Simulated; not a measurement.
Input and command of a calculation (plane waves; scalar-relativistic PAW potentials unless the input names others):

```yaml
crystal:
  lattice:
    - [6.3817025011, 0.0, 0.0]
    - [0.0, 6.3817025011, 0.0]
    - [0.0, 0.0, 6.3817025011]
  atoms:
    - { symbol: Na, position: [0.0, 0.5, 0.25] }
    - { symbol: Na, position: [0.0, 0.5, 0.75] }
    - { symbol: Na, position: [0.25, 0.0, 0.5] }
    - { symbol: Na, position: [0.75, 0.0, 0.5] }
    - { symbol: Na, position: [0.5, 0.75, 0.0] }
    - { symbol: Na, position: [0.5, 0.25, 0.0] }
    - { symbol: Sc, position: [0.0, 0.0, 0.0] }
    - { symbol: Sc, position: [0.5, 0.5, 0.5] }
basis:
  ecutwfc: 420
kpoints:
  mp_grid: { grid: [6, 6, 6] }
hamiltonian:
  xc: pbe
scf:
  occupations: { method: gaussian, width: 0.1 }
  conv_thr: 0.3
  max_iter: 60
output:
  forces: true
  eigenvalues: true
  stress: true
```

```bash
dft run input.yaml --threads 1 --pin off --max-ram 2560MiB --backend cpu --events-out ev --progress --plain --runs-dir out
```

Question: Will this input run?

Answer: The program refuses it, because of a keyword of another program (scf.conv_thr: not typed → 0.3). Without that key it is accepted.

Abridged log:
```
Error: YAML parse error: error: line 23 column 3: unknown field `conv_thr`, expected one of max_iter, algorithm, n_extra_bands, self_checks, convergence, lower_state_search, omitted_lower_state_checks, lower_solution_reach, mixing, occupations, eigensolver, initial_density, exx
  --> <input>:23:3
   |
21 | scf:
22 |   occupations: { method: gaussian, width: 0.1 }
23 |   conv_thr: 0.3
   |   ^ unknown field `conv_thr`, expected one of max_iter, algorithm, n_extra_bands, self_checks, convergence, lower_state_search, omitted_lower_state_checks, lower_solution_reach, mixing, occupations, eigensolver, initial_density, exx
24 |   max_iter: 60
25 | output:
   |
```